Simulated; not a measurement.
Theory: DFT PBE, scalar-relativistic, plane waves, PAW. All cells share a 420 eV cutoff and Γ-centred k meshes spaced at most about 0.3 Å⁻¹ (about 0.25 or finer for metals, 2π included). No spin polarisation.

Each guess is relaxed in cell and atoms at zero pressure, on a coarse mesh first where it starts far from rest and then on a converged one. The steps can't lower the symmetry of the start, but it can rise. Energies are static (0 K, no zero-point motion).

Two unrelaxed guesses for LaY4F:

Guess 1.

```
La Y F
1.0
     0.00000    4.04372    4.04372
     4.04372    0.00000    4.04372
     4.04372    4.04372    0.00000
La Y F
1 4 1
Direct
  0.00000 0.00000 0.00000
  0.87697 0.37434 0.37434
  0.37434 0.37434 0.37434
  0.37434 0.87697 0.37434
  0.37434 0.37434 0.87697
  0.75000 0.75000 0.75000
```

Guess 2.

```
La Y F
1.0
     4.40318    0.00000    0.00000
     0.00000    4.40318    0.00000
     0.00000    0.00000    6.23326
La Y F
1 4 1
Direct
  0.00000 0.00000 0.00000
  0.50000 0.00000 0.74647
  0.00000 0.50000 0.25353
  0.50000 0.00000 0.25353
  0.00000 0.50000 0.74647
  0.50000 0.50000 0.50000
```

Problem. Where do they end, and which end is lower?

Solution. Guess 2 ends lower, by 230 meV/atom. Guess 1: F-43m at 22.0 Å³/atom → F-43m at 34.9 Å³/atom; Guess 2: P4/mmm at 20.1 Å³/atom → P4/mmm at 30.5 Å³/atom. The shortest distance is 3.29 Å (Y–Y) in the end of guess 1 and 3.02 Å (Y–F) in the end of guess 2. End of guess 1. Conventional cell: a = 9.427 Å. La has 12 Y at 3.90 Å and 4 F at 4.08 Å; around Y lie 6 Y at 3.29–3.38 Å, 3 La at 3.90 Å and 3 F at 3.91 Å; around F lie 12 Y at 3.91 Å and 4 La at 4.08 Å (long against the sum of covalent radii). End of guess 2. Conventional cell: a = 4.997 Å, c = 7.317 Å. La has 8 Y at 3.17 Å; around Y lie 2 F at 3.02 Å, 2 La at 3.17 Å, 5 Y at 3.41–3.53 Å and 1 Y at 3.91 Å; around F lie 8 Y at 3.02 Å.

Ends held by symmetry can be saddle points. Neither end is the lowest form computed: that has space group P-6m2 (No. 187) and lies 227 meV/atom below the better end. Some candidate types were left out of the draw beforehand, so a known form may be missing.
